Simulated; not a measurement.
## NiO: pressure against volume per atom

All results are calculated. Periodic Kohn-Sham DFT of a crystal at fixed atoms; pressure and stress are positive in compression; the energy is the free energy less that of spherical unpolarised free atoms; site moments are those in the method's own spheres, positive along +z.

Cell of the first row (space group F-43m, No. 216):
```
CELL_PARAMETERS angstrom
0.00000 2.20270 2.20270
2.20270 0.00000 2.20270
2.20270 2.20270 0.00000
ATOMIC_POSITIONS crystal
Ni 0.00000 0.00000 0.00000
O 0.25000 0.25000 0.25000
```

Settings of every row: method frozen-core PAW; functional PBE; relativity scalar; k mesh 14x14x14; filling fermi-dirac; smearing width 0.03 eV; wave cutoff 420 eV; paw set soft_2.

Atom:
| element | start moment (bohr magneton) |
| --- | --- |
| Ni | 1.5 |
| O | 0 |

Limits: semilocal functional can close the gap of open d or f salts; the cell comes from a prototype or a list of computed structures and needn't be the stable phase; with one magnetic atom in the cell only parallel moments are possible.

| row | volume per atom (Å³) | pressure (GPa) | cell moment (bohr magneton) |
| --- | --- | --- | --- |
| 1 | 10.688 | 8.137 | 1.837 |
| 2 | 10.969 | 3.798 | 1.891 |
| 3 | 11.25 | ? | ? |
| 4 | 11.531 | -3.364 | 1.969 |
| 5 | 11.813 | -6.367 | 1.987 |

Question: what pressure should row 3 give?

Worked fit of pressure. Take u = (V_r/V)^(2/3) − 1 with V_r = 11.25 Å³ an atom, which is twice the finite (Eulerian) strain; such expansions in the strain, on which the Birch-Murnaghan equation of state is built, carry the rest volume and the bulk modulus. The shown rows have u = 0.03475, 0.01701, -0.01631, -0.03203. Least squares give pressure = −0.0085 + 215.496 × u + 538.21 × u² GPa; a straight line predicts inner rows, each left out in turn, worse (root mean square 0.35 against 0.039 GPa). The rows lie off it by 0.007, -0.015, 0.016, -0.008 (root mean square 0.012 GPa). The pressure vanishes at u = 0.0000, or V = 11.25 Å³ an atom, and there the bulk modulus at fixed shape and fractions is B = −V dP/dV = (2/3)(1 + u) dP/du = 144 GPa. The withheld row has u = 0, so the fit gives −0.0085 + 215.496 × (0) + 538.21 × (0)² = -0.009 GPa.

The calculation gave 0.004 GPa. The fit lies 0.013 GPa (320 % of the value, 0.09 % of the column's range) below it; its largest miss of a shown row is 0.016 GPa.

The other values of row 3: cell moment 1.937 bohr magneton.

Cost: 5 timed runs behind this (inputs of 2 atoms) took 9.7 to 27 s of wall time each (median 10 s), on one thread (processor not recorded). The program was a development build.
